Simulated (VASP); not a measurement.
**BAs in VASP 6.6.1, single-point calculation**

INCAR

```
GGA = PE
SIGMA = 0.02
LWAVE = .FALSE.
EDIFF = 1E-7
LASPH = .TRUE.
LREAL = .FALSE.
ISIF = 2
NELM = 120
PREC = Accurate
ISMEAR = -1
IBRION = -1
ENCUT = 520
NSW = 0
LCHARG = .FALSE.
NBANDS = 11
```

KPOINTS

```
KPOINTS created by Atomic Simulation Environment
0
Monkhorst-Pack
10 10 10
0 0 0
```

POSCAR

```
B  As
 1.0000000000000000
     0.0422563277000000    2.4341239313999998    2.4341239313999998
     2.4341239313999998    0.0422563277000000    2.4341239313999998
     2.4341239313999998    2.4341239313999998    0.0422563277000000
 B   As
   1   1
Cartesian
  0.0026891203378768  0.0026891203378768  0.0026891203378768
  1.2249369272871229  1.2249369272871229  1.2249369272871229
```

The recommended PBE PAW datasets give the neutral cell 8 valence electrons.

Command

```
mpirun -np 1 vasp_std
```

Predict the outcome of this run.

It converged. Results: gap between bands v and c on the k mesh 1.36 eV; least direct gap on the k mesh 3.15 eV; pressure -0.7 GPa; largest force 0.03 eV/Å. Band v is the last that the valence electrons fill when counted band by band, and c is the next.

OSZICAR

```
N       E                     dE             d eps       ncg     rms          rms(c)
DAV:   1     0.126537886526E+02    0.12654E+02   -0.37242E+03  2420   0.640E+02
DAV:   2    -0.112143552366E+02   -0.23868E+02   -0.22919E+02  3189   0.103E+02
DAV:   3    -0.119828067915E+02   -0.76845E+00   -0.76644E+00  3052   0.171E+01
DAV:   4    -0.119850524871E+02   -0.22457E-02   -0.22456E-02  2644   0.104E+00
DAV:   5    -0.119850560078E+02   -0.35207E-05   -0.35207E-05  2949   0.446E-02    0.472E+00
DAV:   6    -0.114608093757E+02    0.52425E+00   -0.14954E+00  2579   0.488E+00    0.230E+00
DAV:   7    -0.114081303142E+02    0.52679E-01   -0.17092E-01  2876   0.204E+00    0.961E-01
DAV:   8    -0.114017782902E+02    0.63520E-02   -0.19591E-02  2777   0.791E-01    0.960E-02
DAV:   9    -0.114020893046E+02   -0.31101E-03   -0.80581E-04  2777   0.162E-01    0.548E-02
DAV:  10    -0.114022410689E+02   -0.15176E-03   -0.18948E-04  2567   0.838E-02    0.114E-02
DAV:  11    -0.114022471680E+02   -0.60992E-05   -0.56674E-06  3037   0.161E-02    0.924E-03
DAV:  12    -0.114022476995E+02   -0.53146E-06   -0.24536E-06  2552   0.914E-03    0.239E-03
DAV:  13    -0.114022477462E+02   -0.46669E-07   -0.71876E-08  2587   0.176E-03
   1 F= -.11402248E+02 E0= -.11402248E+02  d E =-.392614E-12
```

The shifted mesh misses Γ, so a band edge there is missed.

On sound settings PBE gives a gap of 1.13 eV on its mesh and a pressure of -0.7 GPa for the intended cell.

Timing: the VASP run behind this (2 atoms in its input) took 37 s (wall time) on one MPI rank of Intel Xeon Platinum 8488C. The host was shared, so the time is rough.
